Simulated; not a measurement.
# VAs (zincblende): a single-point run

The task is a single-point run on VAs (zincblende). The structure is shown as the input types it.

Computed with an electronic-structure code (DFT PBE, scalar-relativistic, plane waves, PAW, unless a step's input says otherwise).

1 further run of the same task is left out (it didn't finish). Runs told in other sessions of the task aren't counted.

### 1 Starting point

The structure is cubic, space group F-43m (No. 216). The conventional cell has a = 5.678 Å, b = 5.678 Å, c = 5.678 Å, α = 90.00°, β = 90.00°, γ = 90.00°. V (site symmetry -43m) has 4 As at 2.46 Å in its first shell of neighbours. Around As (site symmetry -43m) lie 4 V at 2.46 Å.

Coordinates:

```cif
data_structure
_symmetry_space_group_name_H-M 'P 1'
_symmetry_Int_Tables_number 1
_cell_length_a 4.0151
_cell_length_b 4.0151
_cell_length_c 4.0151
_cell_angle_alpha 60.000
_cell_angle_beta 60.000
_cell_angle_gamma 60.000
_cell_volume 45.77
loop_
_atom_site_label
_atom_site_type_symbol
_atom_site_fract_x
_atom_site_fract_y
_atom_site_fract_z
_atom_site_occupancy
V1 V 0.00000 0.00000 0.00000 1
As1 As 0.25000 0.25000 0.25000 1
```

### 2 Running it

input.yaml reads:

```yaml
crystal:
  lattice:
    - [0.0, 2.8391347851, 2.8391347851]
    - [2.8391347851, 0.0, 2.8391347851]
    - [2.8391347851, 2.8391347851, 0.0]
  atoms:
    - { symbol: V, position: [0.0, 0.0, 0.0], spin: 1.0 }
    - { symbol: As, position: [0.25, 0.25, 0.25] }
basis:
  ecutwfc: 420
  ecutrho_ratio: 4
kpoints:
  mp_grid: { grid: [12, 12, 12] }
hamiltonian:
  xc: pbe
scf:
  occupations: { method: gaussian, width: 0.05 }
  convergence: { dr2_threshold: 1.0e-20 }
  max_iter: 100
output:
  forces: true
  stress: true
magnetization:
  spin_polarized: true
```

On the command line:

```sh
> dft run input.yaml --threads 2 --pin off --max-ram 2662MiB --backend cpu --events-out ev --progress --plain --runs-dir out
```

Q: Will this input give a usable result? If not, why, and what should change?

The program finished normally. That alone doesn't make the input a sound one.

Look at the input: scf.convergence.dr2_threshold is 1.0e-20. What could go wrong: threshold needlessly tight. Once met, so tight a threshold does no harm; it costs cycles.

The test: delete scf.convergence.dr2_threshold (the default then holds).

Time and hardware: of two timed runs behind this (inputs of 2 atoms), the shorter needed 8 s of wall time and the longer 15 s, on 2 threads of Arm Neoverse V2. For example: PBE single point, 8 s. The hosts were shared with other jobs. The program was a development build.
